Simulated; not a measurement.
Fe3PbO4 under compression: one row to predict

The structure comes from a generated guess, relaxed at this level; another structure or a mixture of phases may lie lower.

Level of theory: DFT PBE, scalar-relativistic, plane waves, PAW. Plane waves to 420 eV, an 8×8×6 mesh through Γ for the 8-atom cell and 0.10 eV Gaussian smearing; collinear spin.

```cif
data_structure
_symmetry_space_group_name_H-M 'P4/mmm'
_symmetry_Int_Tables_number 123
_cell_length_a 3.8209
_cell_length_b 3.8209
_cell_length_c 6.6877
_cell_angle_alpha 90.000
_cell_angle_beta 90.000
_cell_angle_gamma 90.000
_cell_volume 97.64
loop_
_atom_site_label
_atom_site_type_symbol
_atom_site_symmetry_multiplicity
_atom_site_Wyckoff_symbol
_atom_site_fract_x
_atom_site_fract_y
_atom_site_fract_z
_atom_site_occupancy
Fe1 Fe 1 a 0.00000 0.00000 0.00000 1
Fe2 Fe 2 h 0.50000 0.50000 0.81496 1
Pb1 Pb 1 b 0.00000 0.00000 0.50000 1
O1 O 4 i 0.00000 0.50000 0.79065 1
```

The cell was set to several volumes, with shape and atoms relaxed at each where symmetry leaves them free. Pressure is positive in compression, and energies count from the lowest row. No row has a gap on its mesh.

| row | V (Å³/atom) | P (GPa) | ΔE (meV/atom) | largest moment (μB) |
| --- | --- | --- | --- | --- |
| 1 | 10.740 | 19.80 | 82.7 | 3.37 |
| 2 | 11.106 | 13.95 | 44.1 | 3.39 |
| 3 | 11.472 | ? | ? | ? |
| 4 | 11.838 | 3.95 | 4.2 | 3.42 |
| 5 | 12.205 | 0.00 | 0.0 | 3.44 |
| 6 | 12.571 | -3.26 | 4.0 | 3.46 |
| 7 | 12.937 | -5.92 | 14.7 | 3.47 |

Problem. Find B = −V·ΔP/ΔV from rows 4 and 6 and from rows 1 and 2, and from the two its slope B′ and its value B0 at zero pressure.

Solution. Rows 4 and 6 give −(11.838 + 12.571)/2 × (-3.26 − (3.95))/(12.571 − 11.838) = 120.0 GPa at a mean pressure of 0.35 GPa. Rows 1 and 2 give −(10.740 + 11.106)/2 × (13.95 − (19.80))/(11.106 − 10.740) = 174.6 GPa at a mean pressure of 16.88 GPa. So B′ = (174.6 − 120.0)/(16.88 − (0.35)) = 3.30 and B0 = 120.0 − 3.30 × (0.35) = 118.8 GPa. A third-order Birch–Murnaghan fit to all the energies gives B0 = 120.2 GPa and B′ = 4.3.

Problem. Estimate the pressure and energy of row 3.

Solution. From row 5, V0 = 12.205 × (1 + (0.00)/118.8) = 12.205 Å³/atom. Murnaghan's form P = (B0/B′)·[(V0/V)^B′ − 1] gives (118.8/3.30) × [(12.205/11.472)^3.30 − 1] = 8.16 GPa; the computed pressure is 8.59 GPa, so the estimate is off by -0.43 GPa. The work of compression from row 4, with the mean of the two pressures, gives ΔE = 4.2 + (8.16 + 3.95)/2 × (11.838 − 11.472)/160.2 × 1000 = 18.0 meV/atom (1 eV/Å³ = 160.2 GPa); the computed value is 18.4 meV/atom. Its largest moment is 3.41 μB.

These runs have no spin–orbit coupling, which can matter for Pb. In such compounds of Fe a zero gap at this level may well be an artefact, since no Hubbard U is applied. The magnetic state reached may not be the lowest. All volumes keep the k mesh of the relaxed cell. Symmetry constrained the relaxation, so the result can be a saddle point.

Wall-clock times with 8 atoms in the input, where recorded: PBE fixed-volume relaxation (6 runs), 2.2 to 4.1 min each; PBE cell relaxation (2 runs), 2.2 to 4.4 min each. They ran on one thread of Intel Xeon 6975P-C (Granite Rapids). Launch command: `dft run input.yaml --threads 1 --pin off --max-ram 2560MiB --backend cpu --events-out ev --progress --plain --runs-dir out`. This isn't a like-for-like benchmark. The hosts were shared, and the program was a development build.
